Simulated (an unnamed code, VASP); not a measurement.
# Si24H5F3: VASP beside the unnamed code

Aim: how closely do two programs agree when they are given the same cell, functional and k mesh? Of the first pair: The structure shown is the start of the unnamed-code relaxation below; VASP solves that cell, so the two are compared at the walk's first step.

Method: plane waves, with VASP 6.6.1 beside it; PBE, in the unnamed code.

## Step 1: The starting structure

The cell holds 32 atoms: 3 F, 5 H and 24 Si. Cell: a = 7.679 Å, b = 7.679 Å, c = 24.144 Å, α = 90.0°, β = 90.0°, γ = 60.0°. It derives from Si. As first built, before any earlier steps moved the atoms or strained the cell (in the runner's words): kind terminated face; group F; share_of_top_atoms 0.75; rest H; oxygen_in_back_bonds 0; lower_face H. Vacuum lies along c.

## Step 2: unnamed code: relaxation, PBE

The unnamed code runs on its default PAW (the set named soft_2) files.

The two programs are compared at the cell with which this relaxation starts, whose forces are those of its first step.

File input.yaml:

```yaml
crystal:
  lattice:
    - [7.6791796437, 0.0, 0.0]
    - [3.8395898218, 6.6503646517, 0.0]
    - [0.0, 0.0, 24.1437769138]
  atoms:
    - { symbol: F, position: [0.0, 0.0, 0.710070217] }
    - { symbol: F, position: [0.5, 0.0, 0.710070217] }
    - { symbol: F, position: [0.0, 0.5, 0.710070217] }
    - { symbol: H, position: [0.5, 0.5, 0.699301397] }
    - { symbol: Si, position: [0.0, 0.0, 0.642557996] }
    - { symbol: Si, position: [0.5, 0.0, 0.642557996] }
    - { symbol: Si, position: [0.0, 0.5, 0.642557996] }
    - { symbol: Si, position: [0.5, 0.5, 0.642557996] }
    - { symbol: Si, position: [0.833333333, 0.333333333, 0.610096091] }
    - { symbol: Si, position: [0.333333333, 0.333333333, 0.610096091] }
    - { symbol: Si, position: [0.833333333, 0.833333333, 0.610096091] }
    - { symbol: Si, position: [0.333333333, 0.833333333, 0.610096091] }
    - { symbol: Si, position: [0.833333333, 0.333333333, 0.512710377] }
    - { symbol: Si, position: [0.333333333, 0.333333333, 0.512710377] }
    - { symbol: Si, position: [0.833333333, 0.833333333, 0.512710377] }
    - { symbol: Si, position: [0.333333333, 0.833333333, 0.512710377] }
    - { symbol: Si, position: [0.166666667, 0.166666667, 0.480248472] }
    - { symbol: Si, position: [0.666666667, 0.166666667, 0.480248472] }
    - { symbol: Si, position: [0.166666667, 0.666666667, 0.480248472] }
    - { symbol: Si, position: [0.666666667, 0.666666667, 0.480248472] }
    - { symbol: Si, position: [0.166666667, 0.166666667, 0.382862757] }
    - { symbol: Si, position: [0.666666667, 0.166666667, 0.382862757] }
    - { symbol: Si, position: [0.166666667, 0.666666667, 0.382862757] }
    - { symbol: Si, position: [0.666666667, 0.666666667, 0.382862757] }
    - { symbol: Si, position: [0.0, 0.0, 0.350400852] }
    - { symbol: Si, position: [0.5, 0.0, 0.350400852] }
    - { symbol: Si, position: [0.0, 0.5, 0.350400852] }
    - { symbol: Si, position: [0.5, 0.5, 0.350400852] }
    - { symbol: H, position: [0.0, 0.0, 0.289929783] }
    - { symbol: H, position: [0.5, 0.0, 0.289929783] }
    - { symbol: H, position: [0.0, 0.5, 0.289929783] }
    - { symbol: H, position: [0.5, 0.5, 0.289929783] }
kpoints:
  mp_grid: { grid: [3, 3, 1] }
scf:
  occupations: { method: fermi_dirac, width: 0.02 }
  n_extra_bands: 23
hamiltonian:
  xc: pbe
  pseudopotentials: { kind: paw }
output:
  forces: true
  write_potential: true
  volumetric_format: []
efield:
  axis: 3
  dipole_correction: true
relax:
  f_tol: 0.03
  max_steps: 70
  constraints: [{ sites: [20, 21, 22, 23, 24, 25, 26, 27, 28, 29, 30, 31] }]
```

Started as:

```bash
$ dft run input.yaml --threads 4 --pin off --max-ram 11264MiB --backend cpu --events-out ev --progress --plain --runs-dir out
```

Numbers of over 12 decimals in the logs are rounded to 6 here.

What it wrote:

```text
scf.n_extra_bands = 23 over 61 filled bands (N_el = 122.0): the run solves 84 bands
Engine: dft, aarch64-unknown-linux-gnu
Pseudopotentials: kind: paw
Pseudopotential: F, paw, valence charge 7, recommended cutoff 420 eV (normal), F.paw
Pseudopotential: H, paw, valence charge 1, recommended cutoff 420 eV (normal), H.paw
Pseudopotential: Si, paw, valence charge 4, recommended cutoff 420 eV (normal), Si.paw
Functional definition: PBE
  parameter kappa = 0.804
  parameter beta = 0.066725
  exchange = pbe_x(kappa = kappa, mu = beta*pi^2/3)
  correlation = pbe_c(beta = beta)
Crystal: 32 atoms, lattice volume = 1233.007 Å³
Basis set: ecut = 420 eV, 24051 PW (Γ), exchange–correlation on 108×108×324 points (8 copies of the dense FFT grid, shifted against one another)
Bands: 84, of which v1, the nominal top of the filled ones, is band 61 counted from 1 (60 counted from 0)
Symmetry: 6 space group operations
Space group: P3m1 (ITA 156), of the structure as read, at distance tolerance 1.1e-4 Å
k-points: 3 of 9 (time reversal used)
Non-local potential: F, projectors of the file, l = 0: 2, l = 1: 2, l = 2: 1
Non-local potential: H, projectors of the file, l = 0: 2, l = 1: 1
Non-local potential: Si, projectors of the file, l = 0: 2, l = 1: 2, l = 2: 2
PAW form: soft (Blöchl's): semilocal exchange-correlation on the pseudo side does not see the compensation charge
PAW one-centre angular grid: F, 110 points (default); XC on 64 Gauss nodes
PAW one-centre angular grid: H, 110 points (default); XC on 64 Gauss nodes
PAW one-centre angular grid: Si, 110 points (default); XC on 64 Gauss nodes
Initial density: superposition of atomic densities (neutral atoms: chi_scale 0, normalization atom), corrected by the library's trained network
Initial wavefunctions: pseudopotential atomic-orbital guess
Functional: x = pbe(κ = 0.804, μ = 0.219515), c = pbe(β = 0.066725)
SCF iter   1: F=—  HF=-17765.246460 eV  |F-HF|=—  |Δ(HF+E_count)|=         —  Δρ=2.01e-3  dr2=4.71e-1  ethr=1.77e-3  p=-0.427 e·Å  D=-6.26e-2 V/Å  ΔV_dip=1.51 eV  dr2_dipole=2.50e-2  V_vac-E_F(+/−)=5.15/3.64 eV  ⟨swp⟩=9.0  Hψ=1459  notcnv=0  defer=12
efield: sawtooth ramp at fractional position 0.9500 (placed from the atoms, in the widest stretch of the axis that holds none; the zero of the levels goes with the place), width 0.1000; the density the first Hamiltonian is built on has a dipole p = -0.427 e·Å; the dipole correction subtracts the counter field D = -6.26e-2 V/Å, which shifts the + side's vacuum level by +1.51 eV against the − side's; the planar-averaged density in the ramp window peaks in size at 8.8e-6 e/Å³
preconditioner: auto → Resta (q_TF=auto, 1.855 Å⁻¹)  ε∞=3.0  [insulator: Δε(μ)=1.015 eV  Ē_g=8.040 eV  σ=0.020 eV  W_gap=1.00  n_scr=134 (ndim 8)  ℏωp=11.4 eV  f_vac=0.512  D(μ)=0.00/eV (n_scr^D=0)  ε∞_Penn≈3.0  vacuum switching on, ρ_ref=4.7e-3 e/Å³]
SCF iter   2: F=—  HF=-17765.179964 eV  |F-HF|=—  |Δ(HF+E_count)|=   6.65e-2  Δρ=9.99e-4  dr2=3.70e-2  ethr=3.86e-4  p=-0.352 e·Å  D=-5.17e-2 V/Å  ΔV_dip=1.25 eV  dr2_dipole=1.56e-2  V_vac-E_F(+/−)=5.39/4.14 eV  ⟨swp⟩=3.3  Hψ=380  notcnv=0  defer=38
SCF iter   3: F=—  HF=-17765.176593 eV  |F-HF|=—  |Δ(HF+E_count)|=   3.37e-3  Δρ=5.05e-4  dr2=8.01e-3  ethr=3.03e-5  p=-0.423 e·Å  D=-6.21e-2 V/Å  ΔV_dip=1.50 eV  dr2_dipole=6.66e-4  V_vac-E_F(+/−)=5.51/4.01 eV  ⟨swp⟩=3.3  Hψ=333  notcnv=0  defer=38
SCF iter   4: F=—  HF=-17765.178916 eV  |F-HF|=—  |Δ(HF+E_count)|=   2.32e-3  Δρ=2.35e-4  dr2=2.19e-3  ethr=6.57e-6  p=-0.420 e·Å  D=-6.16e-2 V/Å  ΔV_dip=1.49 eV  dr2_dipole=4.73e-4  V_vac-E_F(+/−)=5.55/4.06 eV  ⟨swp⟩=2.0  Hψ=429  notcnv=0  defer=38
SCF iter   5: F=—  HF=-17765.179370 eV  |F-HF|=—  |Δ(HF+E_count)|=   4.54e-4  Δρ=1.05e-4  dr2=1.86e-4  ethr=1.79e-6  p=-0.440 e·Å  D=-6.46e-2 V/Å  ΔV_dip=1.56 eV  dr2_dipole=2.76e-6  V_vac-E_F(+/−)=5.64/4.08 eV  ⟨swp⟩=2.0  Hψ=386  notcnv=0  defer=38
SCF iter   6: F=—  HF=-17765.179358 eV  |F-HF|=—  |Δ(HF+E_count)|=   1.25e-5  Δρ=5.52e-5  dr2=2.86e-5  ethr=1.52e-7  p=-0.442 e·Å  D=-6.49e-2 V/Å  ΔV_dip=1.57 eV  dr2_dipole=1.25e-6  V_vac-E_F(+/−)=5.65/4.09 eV  ⟨swp⟩=2.0  Hψ=406  notcnv=0  defer=38
SCF iter   7: F=-17765.179373 eV  HF=-17765.179372 eV  |F-HF|=8.21e-7  |Δ(HF+E_count)|=   1.38e-5  Δρ=1.28e-5  dr2=3.06e-6  ethr=1.84e-8  p=-0.443 e·Å  D=-6.50e-2 V/Å  ΔV_dip=1.57 eV  dr2_dipole=1.61e-7  V_vac-E_F(+/−)=5.66/4.09 eV  ⟨swp⟩=12.0  Hψ=2445  notcnv=0
SCF 1 converged in 7 iterations: F = -17765.179373 eV  dr2 = 3.06e-6
  greatest PAW one-centre occupation: 0.933 electrons in one spin orbital (limit 2), on the F atom at site 0 (counted from 0), in its partial waves of l = 0
relax step   1: F+E_penalty+E_count = -17765.17937254 eV  Δ(F+E_penalty+E_count) = +0.000e0 eV  max|allowed force component| = 2.818e0 eV/Å  Δτ_max = 0.0000 Å  (7 SCF iters, dr2 threshold 2.25e-5 eV, accepted)
Initial density: handed on by an earlier stage of this run
[...]
SCF converged after 3 iterations
Free energy (F): -17765.361100 eV
Harris-Foulkes:  -17765.361100 eV  (|F-HF|=4.13e-8)
Internal energy: -17765.361100 eV  (E = F + TS)
E sigma→0 (E₀):  -17765.361100 eV
Fermi energy:    -0.061429 eV
Dipole field:    D = -0.064434 V/Å  (p = -0.439053 e·Å, saw-weighted, corrected)
Work function:   Φ+ = 5.6323 eV   Φ− = 4.0766 eV
Levels:          The Fermi level and band energies are counted from a zero that moves with the ramp; work functions are not
--- Per-component energies (eV) ---
  E_band       = -807.393305
  E_kinetic    = 1659.411936
  E_local      = -33640.443815  (includes V_loc(G=0)·N_el)
  E_nonlocal   = 850.177864
  E_hartree    = 16031.737434
  E_xc         = -1606.860455
  E_vxc        = -1483.644502  (∫ρ·V_xc dr)
  E_paw        = -12912.053422  (= ΣΔE_a)
  E_vpaw       = -261.866480  (= ΣTr[D̂ρ^β])
  E_aug_tail   = 0.000095  (compensation charges beyond the density's cutoff)
  E_efield     = 0.014145  (sawtooth field / dipole correction)
  E_vefield    = 5.488841  (∫n·V_field dr)
  E_ewald      = 11852.655117
  E_smearing   = -0.000000  (= −TS)
  E_closure    = -0.000000  (closes the sum)
  Σ components = -17765.361100   (vs F -17765.361100, Δ=0.00e0)
--- Forces (eV/Å), atoms counted from 1 ---
  atom   1  F      0.00607299     0.00350624    -0.00795277
  atom   2  F     -0.00607299     0.00350624    -0.00795277
  atom   3  F      0.00000000    -0.00701248    -0.00795277
  atom   4  H      0.00000000    -0.00000000     0.01178687
  atom   5  Si    -0.00554707    -0.00320260     0.01089816
  atom   6  Si     0.00554707    -0.00320260     0.01089816
  atom   7  Si    -0.00000000     0.00640520     0.01089816
  atom   8  Si    -0.00000000    -0.00000000     0.00567333
  atom   9  Si     0.00143701    -0.00082966    -0.00520323
  atom  10  Si    -0.00143701    -0.00082966    -0.00520323
  atom  11  Si     0.00000000     0.00000000    -0.00772978
  atom  12  Si    -0.00000000     0.00165931    -0.00520323
  atom  13  Si     0.00303008    -0.00174942     0.00062226
  atom  14  Si    -0.00303008    -0.00174942     0.00062226
  atom  15  Si    -0.00000000    -0.00000000     0.00683355
  atom  16  Si    -0.00000000     0.00349883     0.00062226
  atom  17  Si     0.00000000     0.00000000     0.01088612
  atom  18  Si     0.00000000    -0.00258718    -0.00795493
  atom  19  Si    -0.00224056     0.00129359    -0.00795493
  atom  20  Si     0.00224056     0.00129359    -0.00795493
  atom  21  Si    -0.00000000    -0.00000000    -0.07805765
  atom  22  Si    -0.00000000     0.00442015    -0.07523403
  atom  23  Si     0.00382796    -0.00221007    -0.07523403
  atom  24  Si    -0.00382796    -0.00221007    -0.07523403
  atom  25  Si    -0.00235791    -0.00136134     0.85305452
  atom  26  Si     0.00235791    -0.00136134     0.85305452
  atom  27  Si    -0.00000000     0.00272268     0.85305452
  atom  28  Si     0.00000000     0.00000000     0.84496400
  atom  29  H     -0.00001607    -0.00000928    -0.77464748
  atom  30  H      0.00001607    -0.00000928    -0.77464748
  atom  31  H     -0.00000000     0.00001856    -0.77464748
  atom  32  H     -0.00000000     0.00000000    -0.77528360
  max |Σ_I F_I| component: 1.80e-4 eV/Å
--- Band table (eV) ---
  k-point 0: bands = [... 57 lower, -1.0153, -1.0153, -0.5748, -0.5748, 0.4550, 0.4550, 0.4777, 1.0106, ... 19 higher]
  k-point 1: bands = [... 57 lower, -1.9650, -1.5951, -1.4926, -0.9660, 0.5949, 1.2143, 1.2936, 1.2991, ... 19 higher]
  k-point 2: bands = [... 57 lower, -2.3152, -1.9505, -1.9065, -1.7703, 1.4871, 1.6296, 1.7200, 2.0431, ... 19 higher]
--- Relaxed structure (5 steps of the walk, 5 accepted, 0 SCFs on fresh bases) ---
  F+E_penalty+E_count = -17765.36109979 eV   max|allowed force component| = 1.179e-2 eV/Å
  atoms:
    - { symbol: F, position: [-0.000725908, -0.000725908, 0.710456] }
    - { symbol: F, position: [0.501452, -0.000725908, 0.710456] }
    - { symbol: F, position: [-0.000725908, 0.501452, 0.710456] }
    - { symbol: H, position: [0.500000, 0.500000, 0.706644] }
    - { symbol: Si, position: [8.738364376481996e-5, 8.73836437648203e-5, 0.643115] }
    - { symbol: Si, position: [0.499825, 8.738364376482004e-5, 0.643115] }
    - { symbol: Si, position: [8.738364376481567e-5, 0.499825, 0.643115] }
    - { symbol: Si, position: [0.500000, 0.500000, 0.644627] }
    - { symbol: Si, position: [0.831847, 0.334077, 0.611775] }
    - { symbol: Si, position: [0.334077, 0.334077, 0.611775] }
    - { symbol: Si, position: [0.833333, 0.833333, 0.611414] }
    - { symbol: Si, position: [0.334077, 0.831847, 0.611775] }
    - { symbol: Si, position: [0.833671, 0.333164, 0.513791] }
    - { symbol: Si, position: [0.333164, 0.333164, 0.513791] }
    - { symbol: Si, position: [0.833333, 0.833333, 0.513381] }
    - { symbol: Si, position: [0.333164, 0.833671, 0.513791] }
    - { symbol: Si, position: [0.166667, 0.166667, 0.480606] }
    - { symbol: Si, position: [0.666492, 0.167017, 0.480638] }
    - { symbol: Si, position: [0.167017, 0.666492, 0.480638] }
    - { symbol: Si, position: [0.666492, 0.666492, 0.480638] }
    - { symbol: Si, position: [0.166667, 0.166667, 0.382862757] }
    - { symbol: Si, position: [0.666667, 0.166667, 0.382862757] }
    - { symbol: Si, position: [0.166667, 0.666667, 0.382862757] }
    - { symbol: Si, position: [0.666667, 0.666667, 0.382862757] }
    - { symbol: Si, position: [0.0, 0.0, 0.350400852] }
    - { symbol: Si, position: [0.500000, 0.0, 0.350400852] }
    - { symbol: Si, position: [-2.7755575615628914e-17, 0.500000, 0.350400852] }
    - { symbol: Si, position: [0.500000, 0.500000, 0.350400852] }
    - { symbol: H, position: [0.0, 0.0, 0.289929783] }
    - { symbol: H, position: [0.500000, 0.0, 0.289929783] }
    - { symbol: H, position: [-2.7755575615628914e-17, 0.500000, 0.289929783] }
    - { symbol: H, position: [0.500000, 0.500000, 0.289929783] }
```

The job ended after 44 s (4 threads of Arm Neoverse V1, shared host; peak memory 1.8 GiB).

The column dr2 measures how far the density is from self-consistency, as an energy; F and HF (Harris–Foulkes) agree once it is small.

## Step 3: VASP: single point, PBE, start cell, pair 1

The same cell, functional, mesh and smearing now go to VASP, with its own data sets.

Lines of VASP's logs that name or quote its potential files are left out.

File INCAR:

```
SYSTEM = Si24H5F3
PREC = Accurate
ENCUT = 520
EDIFF = 1E-06
NELM = 120
ISMEAR = -1
SIGMA = 0.02
LREAL = Auto
ALGO = Normal
GGA = PE
NBANDS = 84
LORBIT = 11
LWAVE = .FALSE.
LCHARG = .FALSE.
ISIF = 2
LDIPOL = .TRUE.
IDIPOL = 3
DIPOL = 0.5 0.5 0.497
LVHAR = .TRUE.
LASPH = .TRUE.
GGA_COMPAT = .FALSE.
EFERMI = MIDGAP
NELMDL = -8
KPAR = 2
```

File POSCAR:

```
Si24H5F3
1.0
    7.6791796437      0.0000000000      0.0000000000
    3.8395898218      6.6503646517      0.0000000000
    0.0000000000      0.0000000000     24.1437769138
F H Si
3 5 24
Direct
    0.0000000120      0.0000000120      0.7100702206
    0.4999999991      0.0000000120      0.7100702206
    0.0000000120      0.4999999991      0.7100702206
    0.5000000077      0.5000000077      0.6993014001
    0.0000000120      0.0000000120      0.2899297829
    0.4999999991      0.0000000120      0.2899297829
    0.0000000120      0.4999999991      0.2899297829
    0.5000000077      0.5000000077      0.2899297829
    0.0000000120      0.0000000120      0.6425579997
    0.4999999991      0.0000000120      0.6425579997
    0.0000000120      0.4999999991      0.6425579997
    0.5000000077      0.5000000077      0.6425579997
    0.8333333826      0.3333333203      0.6100960944
    0.3333333203      0.3333333203      0.6100960944
    0.8333333411      0.8333333411      0.6100960944
    0.3333333203      0.8333333826      0.6100960944
    0.8333333826      0.3333333203      0.5127103785
    0.3333333203      0.3333333203      0.5127103785
    0.8333333411      0.8333333411      0.5127103785
    0.3333333203      0.8333333826      0.5127103785
    0.1666666744      0.1666666744      0.4802484732
    0.6666666701      0.1666666830      0.4802484732
    0.1666666830      0.6666666701      0.4802484732
    0.6666666701      0.6666666701      0.4802484732
    0.1666666744      0.1666666744      0.3828627573
    0.6666666701      0.1666666830      0.3828627573
    0.1666666830      0.6666666701      0.3828627573
    0.6666666701      0.6666666701      0.3828627573
    0.0000000120      0.0000000120      0.3504008520
    0.4999999991      0.0000000120      0.3504008520
    0.0000000120      0.4999999991      0.3504008520
    0.5000000077      0.5000000077      0.3504008520
```

File KPOINTS:

```
Automatic mesh
0
Gamma
3 3 1
0 0 0
```

PAW data sets: F, H and Si (PBE family, release 64).

Started as:

```bash
$ mpirun -np 4 vasp_std
```

What it wrote:

```text
[banner, memory and clock lines left out]
running    4 mpi-ranks, on    1 nodes
[...]
LDA part: xc-table for (Slater+PW92), standard interpolation
 POSCAR, INCAR and KPOINTS ok, starting setup
[...]
entering main loop
       N       E                     dE             d eps       ncg     rms          rms(c)
DAV:   1     0.685719887211E+03    0.68572E+03   -0.42967E+04   520   0.110E+03
DAV:   2    -0.713679194361E+02   -0.75709E+03   -0.72878E+03   676   0.213E+02
DAV:   3    -0.164006020367E+03   -0.92638E+02   -0.91654E+02   556   0.767E+01
DAV:   4    -0.167607538541E+03   -0.36015E+01   -0.35850E+01   688   0.166E+01
[...]
DAV:  30    -0.162103021790E+03   -0.23666E-05   -0.82839E-08   416   0.838E-04    0.333E-04
DAV:  31    -0.162103023306E+03   -0.15155E-05   -0.67760E-08   360   0.106E-03    0.540E-04
DAV:  32    -0.162103023736E+03   -0.42985E-06   -0.19258E-08   336   0.404E-04
   1 F= -.16210302E+03 E0= -.16210302E+03  d E =-.818032E-11
```

OUTCAR, selected parts (step 3):

```text
  Total        6.3608667      6.3608667     10.0560948     -0.0000000      0.0000000      0.0000000
  in kB        8.2653524      8.2653524     13.0669565     -0.0000000      0.0000000      0.0000000
  external PRESSURE =       9.8658871 kB  Pullay stress =       0.0000000 kB

 POSITION                                       TOTAL-FORCE (eV/Angst)
 -----------------------------------------------------------------------------------
      0.00000      0.00000     17.14378        -0.005977     -0.003451      0.042646
      3.83959      0.00000     17.14378         0.005977     -0.003451      0.042646
      1.91979      3.32518     17.14378        -0.000000      0.006901      0.042646
      5.75938      3.32518     16.88378        -0.000000      0.000000      2.802778
      0.00000      0.00000      7.00000        -0.003594     -0.002075     -0.763811
      3.83959      0.00000      7.00000         0.003594     -0.002075     -0.763811
      1.91979      3.32518      7.00000        -0.000000      0.004150     -0.763811
      5.75938      3.32518      7.00000        -0.000000      0.000000     -0.762234
      0.00000      0.00000     15.51378         0.022305      0.012878     -0.202411
      3.83959      0.00000     15.51378        -0.022305      0.012878     -0.202411
      1.91979      3.32518     15.51378         0.000000     -0.025755     -0.202411
      5.75938      3.32518     15.51378        -0.000000     -0.000000     -2.736754
      7.67918      2.21679     14.73002        -0.067269      0.038838      0.210929
      3.83959      2.21679     14.73002         0.067269      0.038838      0.210929
[...]
-----------------------------------------------------------------------------------
    total drift:                               -0.000000     -0.000000      0.056953

  FREE ENERGIE OF THE ION-ELECTRON SYSTEM (eV)
  ---------------------------------------------------
  free  energy   TOTEN  =      -162.1030237359 eV

  energy  without entropy=     -162.1030237359  energy(sigma->0) =     -162.10302374

[... 3 further parts left out ...]
[key lines of the parts left out:]
E-fermi :  -0.3093
```

## Step 4: Side by side

Known differences besides the potentials themselves: the cutoff is 420 eV in the unnamed code and 520 eV in VASP (PREC = Accurate, projectors in real space). Total energies have different zeros and are not compared.

Forces on 10 of the 32 atoms, those with the largest forces and the largest differences (eV/Å; atoms numbered as in POSCAR):

```
atom        unnamed x, y, z           VASP x, y, z
  H4    0.000, 0.000, 2.818    0.000, 0.000, 2.803
  H6  0.004, -0.002, -0.775  0.004, -0.002, -0.764
 Si9    0.022, 0.013, 0.004   0.022, 0.013, -0.202
Si10   -0.022, 0.013, 0.004  -0.022, 0.013, -0.202
Si11   0.000, -0.025, 0.004  0.000, -0.026, -0.202
Si12   0.000, 0.000, -2.749   0.000, 0.000, -2.737
Si29    0.006, 0.003, 0.837    0.006, 0.003, 0.824
Si30   -0.006, 0.003, 0.837   -0.006, 0.003, 0.824
Si31   0.000, -0.006, 0.837   0.000, -0.007, 0.824
Si32    0.000, 0.000, 0.844    0.000, 0.000, 0.831
```

The forces differ by 52 meV/Å r.m.s., which is 11.1 % of the r.m.s. force of 0.466 eV/Å (both taken over all components). Where the cell holds vacuum, a pressure given here is an average over it and none of the material.

## Step 5: unnamed code: relaxation, PBE

This run makes the geometry at which the two programs are then compared.

The structure compared here is the end of the unnamed-code relaxation.

This is the run of step 2 again, met here at its other cell.

[end of part 1 of 2]

[Lines on the potential files, build, host, timing and source positions are cut from VASP's logs without a mark.]

[Logs are printed without paths, hosts, clocks, repeated set-up lines and the standing remarks that a program may print on its own settings, such as how far it seeks lower states.]

[Hosts, paths, dates, database ids (printed as entryN), source tags and the programs' standing remarks are cut or masked in the printed files.]

[VASP runs that did not converge can be left out without a line of their own.]
